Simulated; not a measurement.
Level of theory: DFT PBE, scalar-relativistic, plane waves, PAW, and for the lanthanide a 4f-in-core norm-conserving potential. All cells share a 690 eV cutoff and Γ-centred k meshes spaced at most about 0.3 Å⁻¹ (about 0.25 or finer for metals, 2π included). No spin polarisation.

Each guess is relaxed in cell and atoms at zero pressure, on a coarse mesh first where it starts far from rest and then on a converged one. The steps can't lower the symmetry of the start, but it can rise. Energies are static (0 K, no zero-point motion).

This guess for TmH2 isn't its lowest structure:

```cif
data_structure
_symmetry_space_group_name_H-M 'P 1'
_symmetry_Int_Tables_number 1
_cell_length_a 4.1777
_cell_length_b 4.1777
_cell_length_c 5.2049
_cell_angle_alpha 90.000
_cell_angle_beta 90.000
_cell_angle_gamma 120.000
_cell_volume 78.67
loop_
_atom_site_label
_atom_site_type_symbol
_atom_site_fract_x
_atom_site_fract_y
_atom_site_fract_z
_atom_site_occupancy
Tm1 Tm 0.33333 0.66667 0.25000 1
Tm2 Tm 0.66667 0.33333 0.75000 1
H1 H 0.33333 0.66667 0.75000 1
H2 H 0.66667 0.33333 0.25000 1
H3 H 0.00000 0.00000 0.00000 1
H4 H 0.00000 0.00000 0.50000 1
```

**Question.** Where does the relaxation end?

**Answer.** P6_3/mmc at 13.1 Å³/atom → P6_3/mmc at 10.4 Å³/atom. Conventional cell: a = 3.612 Å, c = 5.508 Å. Tm has 3 H at 2.09 Å and 6 H at 2.50 Å; H on a site of symmetry -6m2 has 3 Tm at 2.09 Å and 6 H at 2.50 Å; H on a site of symmetry -3m is surrounded by 6 H at 2.50 Å, 6 Tm at 2.50 Å and 2 H at 2.75 Å.

```
CELL_PARAMETERS angstrom
3.61170 0.00000 0.00000
-1.80585 3.12782 0.00000
0.00000 0.00000 5.50844
ATOMIC_POSITIONS crystal
Tm 0.33333 0.66667 0.25000
Tm 0.66667 0.33333 0.75000
H 0.33333 0.66667 0.75000
H 0.66667 0.33333 0.25000
H 0.00000 0.00000 0.00000
H 0.00000 0.00000 0.50000
```

**Question.** Compare it with the lowest TmH2 structure at this level.

**Answer.** It lies 0.31 eV/atom above the lowest of the 6 forms computed, a structure that the Crystallography Open Database (COD) lists, of the fluorite type. Space group Fm-3m (No. 225), cubic, a = 5.073 Å. Tm has 8 H at 2.20 Å; H has 4 Tm at 2.20 Å and 6 H at 2.54 Å. That form has 10.9 Å³/atom and no gap on its mesh, nor has the guess's end. Counting H atoms around Tm (those within 1.25 times the shortest such distance or 1.15 times the sum of covalent radii, 1.27 where that leaves under three; a plus sign parts nearer from farther groups), the guess's end has Tm 3+6 and the lowest form has Tm 8.

With hydrogen, zero-point motion can shift such differences by 10 meV/atom or more. Some types were kept out of the candidates beforehand, so the set may lack a known form.

The lanthanide is trivalent by construction, without f bands, f moments or other valences.
